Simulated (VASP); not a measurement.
The system is CrTe.

```xyz
2
Lattice="3.5592 0.0000 0.0000 0.0000 3.5592 0.0000 0.0000 0.0000 3.5592" Properties=species:S:1:pos:R:3 pbc="T T T"
Cr    0.0000    0.0000    0.0000
Te    1.7796    1.7796    1.7796
```

The cell comes from a database or a generator and needn't be the stable form of this composition.

Base run:

* Program: VASP 6.6.1
* Functional: LDA
* Potentials or basis: VASP PAW LDA potentials, release 64 (Cr_pv, Te)
* Cutoff: 520 eV
* k mesh: 6 × 6 × 6
* Occupations: fermi-dirac, width 0.05 eV
* Spin: collinear spin, ferromagnetic start
* Starting moments: [3.0, 0.0] μB
* Hubbard terms: Cr d U = 5 eV

Its results: net moment 4.15 μB per cell; site moments Cr +4.12; Te -0.30 μB.

Question: After a change of settings the same cell gave: net moment 4.31 μB per cell; site moments Cr +4.32; Te -0.31 μB. Which change was it?
A. hubbard terms from Cr d U = 5 eV to none
B. hubbard terms from Cr d U = 5 eV to Cr d U = 8 eV
C. hubbard terms from Cr d U = 5 eV to Cr d U = 2 eV

Answer: B.

Caveats: a cell with one magnetic atom can't hold antiferromagnetic order, which such compounds often take; the U is typed as a test and isn't derived for this compound.

Run times: 6 timed runs behind this (inputs of 2 atoms) needed 54 to 62 s of wall time each (median 57 s), on one MPI rank of AMD EPYC 7R43 (Zen 3). Launch command: `mpirun -np 1 vasp_std > vasp.out`. The hosts were shared with other jobs.
